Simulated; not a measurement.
All cells: G0W0@PBE, full frequency by contour deformation, hard PAW set made for 700 eV, band sums completed; response cutoff 200 eV, empty bands to 110 eV before completion, primitive cells on a 4×4×4 mesh, no spin-orbit coupling. Band edges are those of the mesh. The build that completes the sums treats q → 0 its own way. The mesh is coarse, the sums aren't at the basis limit and many cells are compressed or hypothetical, so the values aren't those of the ambient crystals.

(1) Which cell has the G0W0 correction to the gap between the Kohn-Sham band edges equal to 1.42 eV?
A.
```yaml
crystal:
  lattice:
    - [1.45715, 0.84129, 4.56767]
    - [-1.45715, 0.84129, 4.56767]
    - [0.00000, -1.68257, 4.56767]
  atoms:
    - { symbol: Rh, position: [0.00000, 0.00000, 0.00000] }
    - { symbol: Li, position: [0.50000, 0.50000, 0.50000] }
    - { symbol: O, position: [0.25000, 0.25000, 0.25000] }
    - { symbol: O, position: [0.75000, 0.75000, 0.75000] }
```
B.
```
Ti O
1.0
     0.00000    2.33048    2.33048
     2.33048    0.00000    2.33048
     2.33048    2.33048    0.00000
Ti O
1 2
Direct
  0.00000 0.00000 0.00000
  0.25000 0.25000 0.25000
  0.75000 0.75000 0.75000
```
C.
```
Al As
1.0
     0.00000    2.80000    2.80000
     2.80000    0.00000    2.80000
     2.80000    2.80000    0.00000
Al As
1 1
Cartesian
  0.0000 0.0000 0.0000
  1.4000 1.4000 1.4000
```
D.
```
Si C
1.0
     0.00000    2.10370    2.10370
     2.10370    0.00000    2.10370
     2.10370    2.10370    0.00000
Si C
1 1
Direct
  0.00000 0.00000 0.00000
  0.25000 0.25000 0.25000
```
E.
```cif
data_structure
_symmetry_space_group_name_H-M 'P 1'
_symmetry_Int_Tables_number 1
_cell_length_a 3.2821
_cell_length_b 3.2821
_cell_length_c 3.2821
_cell_angle_alpha 60.000
_cell_angle_beta 60.000
_cell_angle_gamma 60.000
_cell_volume 25.00
loop_
_atom_site_label
_atom_site_type_symbol
_atom_site_fract_x
_atom_site_fract_y
_atom_site_fract_z
_atom_site_occupancy
Ca1 Ca 0.00000 0.00000 0.00000 1
O1 O 0.50000 0.50000 0.50000 1
```

Results:

(1) A. The others: CaO 2.56 eV, SiC 1.10 eV, AlAs 0.80 eV, TiO2 1.34 eV.

This ran on a trial build of the method. Model cells at fixed atoms, which needn't be the relaxed known crystals. The mesh overscreens AlAs strongly, which shrinks the G0W0 correction.
